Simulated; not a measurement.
Structures of Sc3Si: which is lowest?

Plane-wave DFT with scalar-relativistic PAW potentials, cutoff 420 eV, Γ-centred meshes chosen by cell and gap, Gaussian smearing with energies taken to zero width. Every cell was relaxed (cell and atoms) in a run of its own, within the symmetry of its start. Functional: PBE.

Relaxed structures (starts from databases or built by putting these elements on another compound's sites):
A. P6_3/mmc, 8 atoms in the computed cell, a = 6.164 Å, c = 4.849 Å; sites (symmetry × multiplicity) Sc mm2 × 6, Si -6m2 × 2; start: built
B. Pm-3n, 8 atoms in the computed cell, a = 5.449 Å; sites (symmetry × multiplicity) Sc -4m.2 × 6, Si m-3. × 2; start: built

Problem. Rank them by energy. Could pressure change the order?

Solution.
| structure | group | E − E(lowest) (meV/atom) | V (Å³/atom) | gap on mesh (eV) |
| --- | --- | --- | --- | --- |
| A | P6_3/mmc | 0.0 | 19.95 | 0.00 |
| B | Pm-3n | 64 | 20.23 | 0.00 |

A is lowest, 64 meV/atom under B. The lowest is also the densest of these, so pressure wouldn't bring one of the others in at first order. Other structures may lie lower than all of these, and vibrations aren't counted.

Of two timed runs behind this (PBE cell relaxation; inputs of 8 atoms), the shorter took 65 s of wall time and the longer 71 s, on one thread of Intel Xeon 6975P-C (Granite Rapids). Launch command: `dft run input.yaml --threads 1 --pin off --max-ram 2560MiB --backend cpu --events-out ev --progress --plain --runs-dir out`. The hosts were shared, and the program was a development build.
